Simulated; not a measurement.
input.yaml

```yaml
crystal:
  lattice:
    - [5.2985686162, 0.0, 0.0]
    - [0.0, 5.2985686162, 0.0]
    - [0.0, 0.0, 5.2985686162]
  atoms:
    - { symbol: Au, position: [1.0, 1.0, 1.0] }
    - { symbol: Au, position: [0.5, 0.5, 0.5] }
    - { symbol: Au, position: [0.25, 1.0, 0.5] }
    - { symbol: Au, position: [0.75, 0.0, 0.5] }
    - { symbol: Au, position: [0.5, 0.25, 0.0] }
    - { symbol: Au, position: [0.5, 0.75, 1.0] }
    - { symbol: Au, position: [1.0, 0.5, 0.25] }
    - { symbol: Au, position: [0.0, 0.5, 0.75] }
hamiltonian:
  xc: pbe
  pseudopotentials:
    kind: paw
    paw:
      Au: "pseudopotentials/Au.paw"
basis:
  ecutwfc: 420
  fft_grid_basis: typed
kpoints:
  mp_grid: { grid: [7, 7, 7], shift: [0, 0, 0] }
magnetization:
  spin_polarized: false
scf:
  occupations: { method: fermi_dirac, width: 0.1 }
```

Terminal output

```
Engine: dft, x86_64-unknown-linux-gnu
Pseudopotentials: kind: paw
Pseudopotential: Au, paw, valence charge 19, recommended cutoff 420 eV (normal) 
Functional definition: PBE
  parameter kappa = 0.804
  parameter beta = 0.06672455060314922
  exchange = pbe_x(kappa = kappa, mu = beta*pi^2/3)
  correlation = pbe_c(beta = beta)
Crystal: 8 atoms, lattice volume = 148.756 Å³
Basis set: ecut = 420 eV, 2945 PW (Γ)
Bands: 85, of which v1, the nominal top of the filled ones, is band 76 counted from 1 (75 counted from 0)
Symmetry: 48 space group operations
Space group: Pm-3n (ITA 223), of the structure as read, at distance tolerance 5.3e-5 Å
k-points: 20 of 343
Non-local potential: Au, projectors of the file, l = 0: 3, l = 1: 2, l = 2: 2, l = 3: 1
PAW form: soft (Blöchl's): semilocal exchange-correlation on the pseudo side does not see the compensation charge
PAW one-centre angular grid: Au, 590 points (default); XC on 64 Gauss nodes
Initial density: superposition of atomic densities (neutral atoms: chi_scale 0, normalization atom), corrected by the library's trained network
Initial wavefunctions: pseudopotential atomic-orbital guess
Functional: x = pbe(κ = 0.804, μ = 0.2195149727645171), c = pbe(β = 0.06672455060314922)
SCF iter   1: F=—  HF=-105193.697076 eV  |F-HF|=—  |Δ(HF+E_count)|=         —  Δρ=2.63e-3  dr2=6.30e-3  ethr=1.77e-3  ⟨swp⟩=4.8  Hψ=5121  notcnv=0  defer=9
SCF iter   2: F=—  HF=-105193.703088 eV  |F-HF|=—  |Δ(HF+E_count)|=   6.01e-3  Δρ=1.46e-3  dr2=2.01e-3  ethr=4.15e-6  ⟨swp⟩=2.1  Hψ=2917  notcnv=0  defer=12
SCF iter   3: F=—  HF=-105193.703123 eV  |F-HF|=—  |Δ(HF+E_count)|=   3.53e-5  Δρ=2.46e-4  dr2=8.70e-5  ethr=1.32e-6  ⟨swp⟩=2.0  Hψ=2548  notcnv=0  defer=12
SCF iter   4: F=—  HF=-105193.703111 eV  |F-HF|=—  |Δ(HF+E_count)|=   1.16e-5  Δρ=7.71e-5  dr2=9.10e-6  ethr=5.72e-8  ⟨swp⟩=2.0  Hψ=2545  notcnv=0  defer=12
SCF iter   5: F=—  HF=-105193.703111 eV  |F-HF|=—  |Δ(HF+E_count)|=   9.55e-8  Δρ=2.39e-5  dr2=7.85e-7  ethr=5.99e-9  ⟨swp⟩=2.1  Hψ=2482  notcnv=0  defer=12
SCF iter   6: F=-105193.703111 eV  HF=-105193.703111 eV  |F-HF|=3.91e-9  |Δ(HF+E_count)|=   7.79e-8  Δρ=6.61e-6  dr2=5.40e-8  ethr=6.58e-11  ⟨swp⟩=3.0  Hψ=4801  notcnv=0
SCF 1 converged in 6 iterations: F = -105193.703111 eV  dr2 = 5.40e-8
SCF converged after 6 iterations
Free energy (F): -105193.703111 eV
Harris-Foulkes:  -105193.703111 eV  (|F-HF|=3.91e-9)
Internal energy: -105193.633218 eV  (E = F + TS)
E sigma→0 (E₀):  -105193.668165 eV
Entropy (-TS):   -0.069893 eV (-8.737 meV/atom)
Fermi energy:    18.340152 eV
--- Per-component energies (eV) ---
  E_band       = -1950.083694
  E_kinetic    = 4834.103260
  E_local      = -14773.321779  (includes V_loc(G=0)·N_el)
  E_nonlocal   = 596.223422
  E_hartree    = 6242.242972
  E_xc         = -1820.082314
  E_vxc        = -2196.276343  (∫ρ·V_xc dr)
  E_paw        = -77655.386785  (= ΣΔE_a)
  E_vpaw       = -2895.295280  (= ΣTr[D̂ρ^β])
  E_aug_tail   = 0.011268  (compensation charges beyond the density's cutoff)
  E_ewald      = -22617.423262
  E_smearing   = -0.069893  (= −TS)
  E_closure    = 0.000000  (closes the sum)
  Σ components = -105193.703111   (vs F -105193.703111, Δ=0.00e0)
```

The run behind this (8 atoms in its input) needed 8.8 s (wall time) on 2 threads (processor not recorded). The program was a development build.
